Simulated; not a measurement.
Consider a crystal of NdP3 in space group P6/mmm (No. 191), with Nd on 1a; P on 3f.

Theory: DFT PBE, scalar-relativistic, plane waves, PAW, and for the lanthanide a 4f-in-core norm-conserving potential. Cutoff 660 eV, Γ-centred mesh, Gaussian smearing, no spin polarisation.

Formation energies are uncorrected and refer to the elements' standard structures at the same level. The references include black phosphorus.

Question: Which cell and coordinates does it relax to?

Answer:

Space group P6/mmm (No. 191). a = 5.684 Å, b = 5.684 Å, c = 3.033 Å, α = 90.00°, β = 90.00°, γ = 120.00°
```
atom  site  symmetry       x       y       z
  Nd    1a     6/mmm  0.0000  0.0000  0.0000
   P    3f       mmm  0.5000  0.0000  0.0000
```

Nd has 6 P at 2.84 Å and 2 Nd at 3.03 Å; around P lie 4 P at 2.84 Å, 2 Nd at 2.84 Å and 2 P at 3.03 Å. Another local minimum with the same sites may exist.

Question: Where does its energy lie, and is it a metal?

Answer: The energy over the elements is +0.19 eV/atom. The gap on the 12×12×14 mesh of the 4-atom cell is 0 eV (a metal). A positive value: parting into the elements would lower its energy.

The last run used Gaussian smearing of 0.10 eV. The reference form of P is held partly by dispersion forces, which this level lacks. Symmetry constrained the relaxation, so the result can be a saddle point. Another cell of NdP3 relaxed alike, in Pm-3m, lies 0.51 eV/atom lower, so this cell isn't the stable form at this level.

The lanthanide is trivalent by construction, without f bands, f moments or other valences. The reference runs of the other elements, and any phases without the lanthanide, used 420 eV, which shifts energies against them by under 10 meV/atom. The lanthanide's reference is the lowest of its hcp, dhcp and fcc cells.

Wall times with 4 atoms in the input, where recorded: PBE single point, 4.4 s; PBE cell relaxation (4 runs), 20 s to 2.9 min each. They ran on one thread of Arm Neoverse V1. Launch command: `dft run input.yaml --threads 1 --pin off --max-ram 2560MiB --backend cpu --events-out ev --progress --plain --runs-dir out`. Each time covers all that its run computed. The hosts were shared, and the program was a development build.
